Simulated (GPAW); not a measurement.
CeN:

```
Ce N
1.0
     0.00000    2.50550    2.50550
     2.50550    0.00000    2.50550
     2.50550    2.50550    0.00000
Ce N
1 1
Direct
  0.50000 0.50000 0.50000
  0.00000 0.00000 0.00000
```

The cell was built by a generator and isn't the measured one.

| Property | Result |
| --- | --- |
| Program | GPAW 26.7.0 |
| Task | relaxation of cell and atoms |
| Functional | LDA |
| Potentials or basis | the program's PAW data sets (release 1.2.1) made for this functional |
| Cutoff | 800 eV |
| Basis | pw |
| k mesh | 7 × 7 × 7 |
| Occupations | fermi-dirac, width 0.05 eV |
| Spin | collinear spin, ferromagnetic start |
| Starting moments | [1.0, 0.0] μB |
| Hubbard terms | Ce f U = 4 eV |

At the start: pressure -7.0 GPa; volume 15.73 Å³/atom.

How do energy, volume and symmetry change on relaxing?

Over 4 steps the energy falls by 12.6 meV/atom and the volume is 15.12 Å³/atom (-3.9 %); space group Fm-3m (No. 225, to 0.05 Å); moment 0.00 μB per cell.

Step by step:
```tsv
step	energy change (eV)	largest force (eV/Å)	pressure (GPa)	volume (Å³)
1	0.0000	0.0000	-7.03	31.46
2	-0.0157	0.0000	-4.56	31.00
3	-0.0249	0.0000	0.26	30.19
4	-0.0251	0.0000	-0.01	30.23
```

Final structure:
```xyz
2
Lattice="0.0000 2.4726 2.4726 2.4726 0.0000 2.4726 2.4726 2.4726 0.0000" Properties=species:S:1:pos:R:3 pbc="T T T"
Ce    2.4726    2.4726    2.4726
N     0.0000    0.0000    0.0000
```

Caveat: one-centre terms of the f shell are cut off; the magnetic or orbital state may not be the lowest; each step starts from the last one's moments, so a moment once lost doesn't come back; the real-space grid changes only in steps as the cell moves.

The LDA+U cell relaxation behind this (2 atoms in its input) took 3.5 min of wall time on one thread of Arm Neoverse V2. The host was shared, so the time is rough.
